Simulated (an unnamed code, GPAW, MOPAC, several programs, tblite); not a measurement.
PSb (buckled honeycomb monolayer) from semi-empirical methods to plane-wave DFT

PSb as a buckled honeycomb monolayer, relaxed with r2SCAN in the unnamed code, was computed with several methods. The sheet's in-plane cell has a = 3.715 Å, b = 3.715 Å (γ = 120.0°), and its outermost atoms lie 1.41 Å apart along the normal. Around P lie 3 Sb at 2.57 Å; around Sb lie 3 P at 2.57 Å. Computed, not measured; no magnetism was allowed, and whether the structure is a known phase isn't checked.

```
P Sb
1.0
     3.71462    0.00000    0.00000
    -1.85731    3.21695    0.00000
     0.00000    0.00000   26.48972
P Sb
1 1
Direct
  0.33333 0.66667 0.31956
  0.66667 0.33333 0.37297
```
Periodic in the plane only; c spans the vacuum.

Gaps and times are for a single point on this cell. Times are rough, from shared hosts (Arm Neoverse V1), and each method has its own mesh and cell size. PM7 (MOPAC): levels, charges or heat of formation failed a check of plausibility, so no values are given. PM6 (MOPAC), PM7 (MOPAC), GFN1-xTB (tblite), GFN2-xTB (tblite) treat a cluster of cells at its zone centre, which samples few k points: where these miss a band edge, the gap comes out too large for that reason alone. Gaps from k meshes are read at a limited set of points (mesh, symmetry points, PBE's band edges), so each method's own least gap may be somewhat smaller. xTB and the PM methods were fitted mostly to molecules, and can miss a solid's gap by electronvolts. Minimal bases can be far off for gaps. GLLB-SC's gap includes the derivative discontinuity. d marks a direct gap, i an indirect one (no mark: not told apart), a dash a value that wasn't computed or didn't pass its checks.

```
                              method              kind  gap (eV)  atoms computed  processor time
                         PM7 (MOPAC)    semi-empirical         –              18
                         PM6 (MOPAC)    semi-empirical      7.14              18
                   GFN1-xTB (tblite)     tight binding      1.44              18
                   GFN2-xTB (tblite)     tight binding      1.05              18
light PBE (260 eV and a coarse mesh)  light plane-wave    1.78 i               2           3.6 s
              PBE/single zeta (GPAW)       small basis    1.82 i               2
                                 PBE         semilocal    1.79 i               2            14 s
                              r2SCAN         semilocal    2.07 i               2            32 s
                      GLLB-SC (GPAW)   model potential      2.85               2
```

Against r2SCAN (2.07 eV) and with closed or daggered gaps left aside, the nearest gap at the points sampled is that of PBE/single zeta (GPAW) (-0.25 eV) and the farthest that of PM6 (MOPAC) (+5.07 eV). r2SCAN is only a yardstick of convenience: semilocal gaps usually lie below measured ones, which GLLB-SC and hybrids aim to mend.

Spin-orbit coupling is left out, which matters wherever the heavy atoms make up the band edges.
